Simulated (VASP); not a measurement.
# Settings for K: spin susceptibility from a Zeeman field

K, Im-3m (no. 229), 1 atom in the cell. PBEsol, Zeeman field on the spins; PAW potentials K_sv (PBE set). VASP 6.6.1.

Wanted: spin response within 6 %; stoner enhancement within 4 %.

POSCAR:
```
K
1.0
   -2.6975585167      2.6975585167      2.6975585167
    2.6975585167     -2.6975585167      2.6975585167
    2.6975585167      2.6975585167     -2.6975585167
K
1
Direct
    0.0000000000      0.0000000000      0.0000000000
```

The series start from Electronic algorithm: Normal; Cutoff (eV): 430; Field BEXT (eV): 0.01; SCF threshold (eV): 1e-7; k-point spacing (1/Å): 0.13; Smearing: MP 0.1. Each series keeps the choices made before it, and each single choice may use up half of a tolerance. Times cover all steps of a run.

## Electronic algorithm

| Electronic algorithm | Spin response (muB per atom per eV) | Stoner enhancement | Time (s) |
|---|---|---|---|
| Normal | 1.946 | 2.115 | 83 |
| Fast | 1.927 | 2.095 | 126 |

Chosen: Normal; no other choice that stays within half of the tolerance saves 30 % of the time.

## Cutoff (eV)

| Cutoff (eV) | Spin response (muB per atom per eV) | Stoner enhancement |
|---|---|---|
| 300 | 1.95 | 2.12 |
| 360 | 1.945 | 2.114 |
| 430 | 1.946 | 2.115 |
| 520 | 1.948 | 2.117 |
| 600 (reference) | 1.948 | 2.117 |

Chosen: 300, the loosest value from which every tighter one stays within half of the tolerance.

## Field BEXT (eV)

| Field BEXT (eV) | Spin response (muB per atom per eV) | Stoner enhancement |
|---|---|---|
| 0.05 | 1.753 | 1.937 |
| 0.02 | 1.911 | 2.082 |
| 0.01 | 1.95 | 2.12 |
| 0.005 (reference) | 1.962 | 2.133 |

Chosen: 0.01.

## SCF threshold (eV)

| SCF threshold (eV) | Spin response (muB per atom per eV) | Stoner enhancement |
|---|---|---|
| 1e-5 | 1.736 | 1.887 |
| 1e-6 | 1.95 | 2.12 |
| 1e-7 | 1.95 | 2.12 |
| 1e-8 (reference) | 1.95 | 2.12 |

Chosen: 1e-6.

## k-point spacing (1/Å)

| k-point spacing (1/Å) | Spin response (muB per atom per eV) | Stoner enhancement |
|---|---|---|
| 0.25 | 2.382 | 2.202 |
| 0.18 | 4.287 | 3.359 |
| 0.13 | 1.95 | 2.12 |
| 0.1 | 1.692 | 1.972 |
| 0.08 (reference) | 1.756 | 2.01 |

Chosen: 0.08; the next looser run is off by more than half of the tolerance, so convergence isn't shown beyond this value.

## Smearing

| Smearing | Spin response (muB per atom per eV) | Stoner enhancement |
|---|---|---|
| MP 0.2 | 1.512 | 1.856 |
| MP 0.1 | 1.756 | 2.01 |
| Fermi-Dirac 0.026 | 1.707 | 1.983 |
| tetrahedron (reference) | 1.492 | 1.852 |

Chosen: tetrahedron; the one before it in the list is off by more than half of the tolerance.

These runs use the 21 × 21 × 21 mesh, and narrower widths need denser meshes.

## All choices together

| Input | Spin response (muB per atom per eV) | Stoner enhancement | Time (s) |
|---|---|---|---|
| mesh and threshold of an ordinary ground state (naive) | 13.53 | 7.375 | 11 |
| chosen settings | 1.492 | 1.852 | 218 |
| reference settings throughout | 1.5 | 1.861 | 601 |

The chosen settings stay within the tolerance of the reference run, but the reference itself isn't shown to be converged in: k-point spacing (1/Å).

## The input

INCAR.step1:
```
ALGO = Normal ; EDIFF = 1E-6
ENCUT = 300 ; GGA = PS
ISMEAR = -5 ; ISPIN = 2
LASPH = True ; LCHARG = True
LMAXMIX = 4 ; LORBIT = 11
LREAL = False ; LWAVE = False
MAGMOM = 1*0 ; NBANDS = 12
NELM = 200 ; PREC = Accurate
SIGMA = 0.1
```

INCAR.step2, as INCAR.step1 but for:
```
- LCHARG = True
+ BEXT = -0.01
+ ICHARG = 11
+ LCHARG = False
```

INCAR.step3, as INCAR.step2 but for:
```
- BEXT = -0.01
+ BEXT = 0.01
```

INCAR.step4, as INCAR.step3 but for:
```
- BEXT = 0.01
- ICHARG = 11
+ BEXT = -0.01
+ ICHARG = 1
```

INCAR.step5, as INCAR.step4 but for:
```
- BEXT = -0.01
+ BEXT = 0.01
```

KPOINTS:
```
Automatic mesh
0
Gamma
  21 21 21
  0 0 0
```

Commands (each step's output is kept before the next begins):
```
cat potpaw_PBE.64/K_sv/POTCAR > POTCAR
cp INCAR.step1 INCAR
mpirun -np 4 vasp_std > vasp.out
cp INCAR.step2 INCAR
mpirun -np 4 vasp_std > vasp.out
cp INCAR.step3 INCAR
mpirun -np 4 vasp_std > vasp.out
cp INCAR.step4 INCAR
mpirun -np 4 vasp_std > vasp.out
cp INCAR.step5 INCAR
mpirun -np 4 vasp_std > vasp.out
```

The chosen input took VASP 6.6.1 218 s on 4 cores (AMD EPYC 7R43 (Zen 3)), a shared host.

## An input that fails: field typed in tesla, read as eV

It runs to its end, but against the unchanged starting input it is off by 90 % in the spin response, 53 % in the stoner enhancement.

Changes against the starting input:
```
(step 1)
- NELM = 200
+ NELM = 60
(step 2)
- NELM = 200
- BEXT = -0.01
+ NELM = 60
+ BEXT = -5
(step 3)
- NELM = 200
- BEXT = 0.01
+ NELM = 60
+ BEXT = 5
(step 4)
- NELM = 200
- BEXT = -0.01
+ NELM = 60
+ BEXT = -5
(step 5)
- NELM = 200
- BEXT = 0.01
+ NELM = 60
+ BEXT = 5
```
